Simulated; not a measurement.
CsH (rocksalt): G0W0 against its settings

Rocksalt CsH, relaxed with r2SCAN; one-shot G0W0 without spin-orbit coupling. (Simulation; spin polarisation is off.)

```cif
data_structure
_symmetry_space_group_name_H-M 'P 1'
_symmetry_Int_Tables_number 1
_cell_length_a 4.5103
_cell_length_b 4.5103
_cell_length_c 4.5103
_cell_angle_alpha 60.000
_cell_angle_beta 60.000
_cell_angle_gamma 60.000
_cell_volume 64.88
loop_
_atom_site_label
_atom_site_type_symbol
_atom_site_fract_x
_atom_site_fract_y
_atom_site_fract_z
_atom_site_occupancy
Cs1 Cs 0.00000 0.00000 0.00000 1
H1 H 0.50000 0.50000 0.50000 1
```

Gaps are read over the mesh points alone. G0W0 here is at a finite number of bands, screening cutoff and k mesh, not at the basis limit.

| start | potentials | frequency model | mesh | empty bands | screening cutoff (eV) | Kohn-Sham gap (eV) | G0W0 gap (eV) |
| --- | --- | --- | --- | --- | --- | --- | --- |
| PBE | PAW | contour deformation | 4×4×4 | 147 | 100 | 2.33 | 4.14 |
| PBE | PAW | contour deformation | 4×4×4 | 355 | 180 | 2.33 | 4.22 |
| PBE | PAW | contour deformation | 4×4×4 | 690 | 260 | 2.33 | 4.24 |
| HSE06 | PAW | contour deformation | 4×4×4 | 355 | 180 | 3.26 | 4.84 |
| r2SCAN | PAW | contour deformation | 4×4×4 | 355 | 180 | 2.68 | 4.51 |
| PBE0 | PAW | contour deformation | 4×4×4 | 355 | 180 | 3.97 | 5.11 |
| PBE | PAW | Godby-Needs pole | 4×4×4 | 355 | 180 | 2.33 | 4.35 |
| PBE | PAW | contour deformation | 6×6×6 | 105 | 80 | 2.33 | 4.12 |
| PBE | norm-conserving | contour deformation | 4×4×4 | 355 | 180 | 2.33 | 4.21 |

Over the mesh points the PBE gap of 2.33 eV becomes a quasiparticle gap of 4.24 eV (direct at L), a change of +1.91 eV. Renormalisation factors Z lie between 0.72 and 0.82.

Raising bands and cutoff together moves the gap by +0.08 eV (100 to 180 eV), then +0.02 eV (180 to 260 eV); the last step is small, which bounds nothing strictly. Starting from HSE06 (3.26 eV against PBE's 2.33 eV) gives 4.84 eV, +0.62 eV from G0W0@PBE at the same screening cutoff. Starting from r2SCAN (2.68 eV against PBE's 2.33 eV) gives 4.51 eV, +0.29 eV from G0W0@PBE at the same screening cutoff. Starting from PBE0 (3.97 eV against PBE's 2.33 eV) gives 5.11 eV, +0.89 eV from G0W0@PBE at the same screening cutoff. The Godby-Needs plasmon pole differs from contour deformation by +0.13 eV. Norm-conserving potentials (wave cutoff 980 eV against 420 eV) shift the quasiparticle gap by -0.01 eV and the PBE gap by 0.00 eV. r2SCAN runs take a wave cutoff of 500 eV.

Time and hardware: 9 timed runs behind this (inputs of 2 atoms) took 14 to 64 s of wall time each (median 34 s), on one NVIDIA H100 GPU, with 2 threads of AMD EPYC 7R13 (Zen 3). The hosts were shared, and the program was a development build.
